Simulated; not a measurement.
# TiS (P-6m2): notebook

The runs below take TiS through band structure, with PBEsol, RPBE.

All numbers are computed with an electronic-structure code; they aren't measurements. Logs are shortened: lines on timing, memory, paths and dates and some standing lists are left out, and cuts for length are marked.

## (1) The crystal as given

The structure is hexagonal, space group P-6m2 (No. 187). Conventional cell: a = 3.609 Å, b = 3.609 Å, c = 3.522 Å, α = 90.00°, β = 90.00°, γ = 120.00°. Around Ti (site symmetry -6m2) lie 6 S at 2.73 Å. Around S (site symmetry -6m2) lie 6 Ti at 2.73 Å.

The cell comes from a database or a generator and needn't be the stable form of this composition.

## (2) Band structure, PBEsol

The input, input.yaml:

```yaml
crystal:
  lattice:
    - [3.60865777, 0.0, 0.0]
    - [-1.80432888, 3.1251893, 0.0]
    - [0.0, 0.0, 3.52187119]
  atoms:
    - { symbol: Ti, position: [0.0, 0.0, 0.0] }
    - { symbol: S, position: [0.6666666667, 0.3333333333, 0.5] }
hamiltonian:
  xc: pbesol
  pseudopotentials: { kind: paw }
kpoints:
  mp_grid: { grid: [9, 9, 8] }
  band_path:
    path:
      - [[0.0, 0.0, 0.0], [0.5, 0.0, 0.0], [0.3333333333, 0.3333333333, 0.0], [0.0, 0.0, 0.0], [0.0, 0.0, 0.5], [0.5, 0.0, 0.5], [0.3333333333, 0.3333333333, 0.5], [0.0, 0.0, 0.5]]
      - [[0.5, 0.0, 0.5], [0.5, 0.0, 0.0]]
      - [[0.3333333333, 0.3333333333, 0.0], [0.3333333333, 0.3333333333, 0.5]]
    npoints: 14
scf:
  occupations: { method: fermi_dirac, width: 0.05 }
  n_extra_bands: 6
output:
  forces: true
  stress: true
  eigenvalues: true
  fatbands: false
```

Potentials or basis: built-in PAW.

Command:

```console
$ dft run input.yaml --threads 2 --pin off --max-ram 5632MiB --backend cpu --events-out ev --progress --plain --runs-dir out
```

The log of the run:

```text
Warning: RAYON_NUM_THREADS=2 ignored (pool sized by the plan → 2); use --threads N
scf.n_extra_bands = 6 over 9 filled bands (N_el = 18.0): the run solves 15 bands
Engine: dft, x86_64-unknown-linux-gnu
Pseudopotentials: kind: paw
Pseudopotential: Ti, paw, valence charge 12, recommended cutoff 420 eV (normal), Ti.paw
Pseudopotential: S, paw, valence charge 6, recommended cutoff 420 eV (normal), S.paw
Functional definition: PBEsol
  exchange = pbesol_x
  correlation = pbesol_c
Crystal: 2 atoms, lattice volume = 39.719 Å³
Basis set: ecut = 420 eV, 767 PW (Γ), exchange–correlation on 50×50×48 points (8 copies of the dense FFT grid, shifted against one another)
Bands: 15, of which v1, the nominal top of the filled ones, is band 9 counted from 1 (8 counted from 0)
Symmetry: 12 space group operations
Space group: P-6m2 (ITA 187), of the structure as read, at distance tolerance 3.4e-5 Å
k-points: 60 of 648 (time reversal used)
Non-local potential: Ti, projectors of the file, l = 0: 3, l = 1: 2, l = 2: 3, l = 3: 1
Non-local potential: S, projectors of the file, l = 0: 2, l = 1: 2, l = 2: 2
PAW form: soft (Blöchl's): semilocal exchange-correlation on the pseudo side does not see the compensation charge
PAW frozen core: Ti, regenerated for the run's functional, and the local potential with it (the file was generated under x = pbe(κ = 0.804, μ = 0.2195149727645171), c = pbe(β = 0.06672455060314922))
PAW frozen core: S, regenerated for the run's functional, and the local potential with it (the file was generated under x = pbe(κ = 0.804, μ = 0.2195149727645171), c = pbe(β = 0.06672455060314922))
PAW one-centre angular grid: Ti, 590 points (default); XC on 64 Gauss nodes
PAW one-centre angular grid: S, 110 points (default); XC on 64 Gauss nodes
Initial density: superposition of atomic densities (neutral atoms: chi_scale 0, normalization atom), corrected by the library's trained network
Initial wavefunctions: pseudopotential atomic-orbital guess
Functional: x = pbesol(κ = 0.804, μ = 0.12345679012345678), c = pbesol(β = 0.046)
SCF iter   1: F=—  HF=-3360.932573 eV  |F-HF|=—  |Δ(HF+E_count)|=         —  Δρ=9.61e-3  dr2=4.19e-2  ethr=1.77e-3  ⟨swp⟩=5.5  Hψ=4736  notcnv=0
preconditioner: auto → none  [metal: Δε(μ)=0.071 eV  Ē_g=7.889 eV  σ=0.050 eV  W_gap=0.34  n_scr=8 (ndim 8)  ℏωp=18.6 eV  f_vac=0.000  D(μ)=0.47/eV (n_scr^D=0)  sad-step TF]
SCF iter   2: F=—  HF=-3360.923745 eV  |F-HF|=—  |Δ(HF+E_count)|=   8.83e-3  Δρ=5.32e-3  dr2=1.42e-2  ethr=2.33e-4  ⟨swp⟩=2.0  Hψ=1714  notcnv=0
SCF iter   3: F=—  HF=-3360.919982 eV  |F-HF|=—  |Δ(HF+E_count)|=   3.76e-3  Δρ=6.95e-4  dr2=1.53e-4  ethr=7.90e-5  ⟨swp⟩=2.1  Hψ=1543  notcnv=0
SCF iter   4: F=—  HF=-3360.919956 eV  |F-HF|=—  |Δ(HF+E_count)|=   2.65e-5  Δρ=1.26e-4  dr2=4.84e-6  ethr=8.51e-7  ⟨swp⟩=2.2  Hψ=1263  notcnv=0
SCF iter   5: F=—  HF=-3360.919979 eV  |F-HF|=—  |Δ(HF+E_count)|=   2.36e-5  Δρ=3.16e-5  dr2=3.01e-7  ethr=2.69e-8  ⟨swp⟩=2.8  Hψ=1388  notcnv=0
SCF iter   6: F=-3360.919979 eV  HF=-3360.919979 eV  |F-HF|=6.32e-9  |Δ(HF+E_count)|=   1.96e-9  Δρ=7.65e-6  dr2=1.93e-8  ethr=5.56e-10  ⟨swp⟩=5.0  Hψ=3723  notcnv=0
SCF 1 converged in 6 iterations: F = -3360.919979 eV  dr2 = 1.93e-8
NSCF: frozen V_eff on 129 k-points
SCF converged after 6 iterations
Free energy (F): -3360.919979 eV
Harris-Foulkes:  -3360.919979 eV  (|F-HF|=6.32e-9)
Internal energy: -3360.914728 eV  (E = F + TS)
E sigma→0 (E₀):  -3360.917353 eV
Entropy (-TS):   -0.005252 eV (-2.626 meV/atom)
Fermi energy:    9.333845 eV
--- Per-component energies (eV) ---
  E_band       = -203.383484
  E_kinetic    = 371.076528
  E_local      = -1112.056063  (includes V_loc(G=0)·N_el)
  E_nonlocal   = 38.248769
  E_hartree    = 439.692377
  E_xc         = -190.160577
  E_vxc        = -205.423722  (∫ρ·V_xc dr)
  E_paw        = -1606.169649  (= ΣΔE_a)
  E_vpaw       = -174.611705  (= ΣTr[D̂ρ^β])
  E_aug_tail   = 0.000123  (compensation charges beyond the density's cutoff)
  E_ewald      = -1301.747568
  E_core_change = 0.201334  (= ΣΔE_core)
  E_smearing   = -0.005252  (= −TS)
  E_closure    = 0.000000  (closes the sum)
  Σ components = -3360.919979   (vs F -3360.919979, Δ=0.00e0)
--- Forces (eV/Å), atoms counted from 1 ---
  atom   1  Ti     0.00000000    -0.00000000     0.00000000
  atom   2  S     -0.00000000    -0.00000000     0.00000000
  max |Σ_I F_I| component: 4.16e-17 eV/Å
--- Stress (GPa, compression-positive) ---
      -23.389307      -0.000000      -0.000000
       -0.000000     -23.389307      -0.000000
       -0.000000      -0.000000     -28.078495
  P = ⅓ Tr σ = -24.9524 GPa (-249.524 kbar)
--- Band table (eV; the first three rows and the last of 60) ---
  k-point 0: bands = ["-48.2672", "-24.6602", "-24.5201", "-24.5201", "-4.9142", "6.5588", "6.5588", "6.7098", "7.9170", "10.1216", "10.1216", "10.9108", "10.9108", "10.9222", "16.2684"]
  k-point 1: bands = ["-48.2667", "-24.6689", "-24.5194", "-24.5194", "-4.8124", "5.6839", "6.6192", "6.6192", "8.5764", "9.8345", "9.8345", "11.0552", "11.0552", "11.4351", "16.6133"]
  k-point 2: bands = ["-48.2654", "-24.6898", "-24.5176", "-24.5176", "-4.5462", "4.2646", "6.7650", "6.7650", "9.3527", "9.4554", "9.4554", "11.0336", "11.0336", "12.4542", "17.0909"]
  k-point 59: bands = ["-48.2582", "-24.7049", "-24.5573", "-24.5529", "-3.4604", "4.1785", "4.3468", "5.1724", "9.2733", "10.5054", "10.5787", "11.3251", "12.0322", "12.5786", "12.6391"]
```

It took 4.9 s on 2 threads of Intel Xeon at 2.70GHz, shared host; peak memory 0.37 GiB.

What came out:

- Free energy: -3360.9200 eV
- Pressure: -25.0 GPa
- Band gap on the k mesh: none (metal or under the smearing width)

Levels at the corners of the path, in eV from the Fermi level:
```csv
point,band 6,band 7,band 8,band 9,band 10,band 11,band 12,band 13
Γ,-2.78,-2.78,-2.62,-1.42,0.79,0.79,1.58,1.58
M,-6.09,-3.12,-2.85,-1.15,0.53,1.26,1.32,2.05
K,-5.41,-4.79,-3.10,0.08,0.29,0.59,0.75,2.64
Γ,-2.78,-2.78,-2.62,-1.42,0.79,0.79,1.58,1.58
A,-6.55,-2.38,-2.38,-0.03,-0.03,1.00,1.22,1.22
L,-5.29,-5.08,-3.49,-0.44,1.23,1.27,1.36,2.58
H,-5.16,-4.99,-4.16,-0.06,1.17,1.24,1.99,2.70
A,-6.55,-2.38,-2.38,-0.03,-0.03,1.00,1.22,1.22
L,-5.29,-5.08,-3.49,-0.44,1.23,1.27,1.36,2.58
M,-6.09,-3.12,-2.85,-1.15,0.53,1.26,1.32,2.05
K,-5.41,-4.79,-3.10,0.08,0.29,0.59,0.75,2.64
H,-5.16,-4.99,-4.16,-0.06,1.17,1.24,1.99,2.70
```

Caveat: so large a pressure means that the cell lies far from this level's equilibrium, or that cutoff or potentials fall short; the PAW data sets come from PBE, with cores solved anew for the run's functional, which leaves a small shift of forces and pressure.

## (3) Band structure, RPBE

Changes to input.yaml since step 2:

```diff
@@ -9,3 +9,3 @@
 hamiltonian:
-  xc: pbesol
+  xc: rpbe
   pseudopotentials: { kind: paw }
```

Potentials or basis: built-in PAW.

Command:

```console
$ dft run input.yaml --threads 2 --pin off --max-ram 5632MiB --backend cpu --events-out ev --progress --plain --runs-dir out
```

It took 4.2 s on 2 threads of Intel Xeon at 2.70GHz, shared host; peak memory 0.37 GiB.

It converged, with:

* Free energy: -3411.6843 eV
* Pressure: -19.1 GPa
* Band gap on the k mesh: none (metal or under the smearing width)

Stress tensor (GPa, compression positive):
```
-17.79   0.00   0.00
  0.00 -17.79   0.00
  0.00   0.00 -21.65
```

Levels at the corners of the path, in eV from the Fermi level:
| point | band 6 | band 7 | band 8 | band 9 | band 10 | band 11 | band 12 | band 13 |
| --- | --- | --- | --- | --- | --- | --- | --- | --- |
| Γ | -2.82 | -2.82 | -2.67 | -1.42 | 0.81 | 0.81 | 1.54 | 1.54 |
| M | -6.08 | -3.15 | -2.90 | -1.14 | 0.55 | 1.22 | 1.29 | 2.05 |
| K | -5.40 | -4.79 | -3.13 | 0.12 | 0.26 | 0.55 | 0.75 | 2.62 |
| Γ | -2.82 | -2.82 | -2.67 | -1.42 | 0.81 | 0.81 | 1.54 | 1.54 |
| A | -6.54 | -2.42 | -2.42 | -0.04 | -0.04 | 0.95 | 1.22 | 1.22 |
| L | -5.30 | -5.09 | -3.51 | -0.44 | 1.20 | 1.30 | 1.31 | 2.55 |
| H | -5.18 | -4.98 | -4.19 | -0.07 | 1.19 | 1.19 | 1.95 | 2.68 |
| A | -6.54 | -2.42 | -2.42 | -0.04 | -0.04 | 0.95 | 1.22 | 1.22 |
| L | -5.30 | -5.09 | -3.51 | -0.44 | 1.20 | 1.30 | 1.31 | 2.55 |
| M | -6.08 | -3.15 | -2.90 | -1.14 | 0.55 | 1.22 | 1.29 | 2.05 |
| K | -5.40 | -4.79 | -3.13 | 0.12 | 0.26 | 0.55 | 0.75 | 2.62 |
| H | -5.18 | -4.98 | -4.19 | -0.07 | 1.19 | 1.19 | 1.95 | 2.68 |

Caveat: so large a pressure means that the cell lies far from this level's equilibrium, or that cutoff or potentials fall short; the PAW data sets come from PBE, with cores solved anew for the run's functional, which leaves a small shift of forces and pressure.
